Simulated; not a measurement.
**Relaxing vanadium (diamond)**

These are results of DFT, LDA (PW92), plane waves (420 eV) with PAW, scalar-relativistic, not measurements. The PAW files were generated under PBE, with cores re-solved for the functional.

k-point mesh 10×10×10, Fermi-Dirac smearing 0.1 eV, no spin polarisation. Cell and atoms relax.

Starting structure:

```xyz
2
Lattice="0.0000 2.6527 2.6527 2.6527 0.0000 2.6527 2.6527 2.6527 0.0000" Properties=species:S:1:pos:R:3 pbc="T T T"
V     0.6632    0.6632    0.6632
V     4.6422    4.6422    4.6422
```

**Question.** The pressure at the start is -7.6 GPa. By how much does the volume change?

**Answer.** From 18.67 to 16.60 Å³ per atom, -11.1 %. The final cell has a = 5.102 Å.

**Question.** How much energy does the relaxation gain?

**Answer.** 53.7 meV per atom.

Timing: the run behind this (2 atoms in its input) took 4.7 s (wall time) on 2 threads (processor not recorded). The program was a development build.
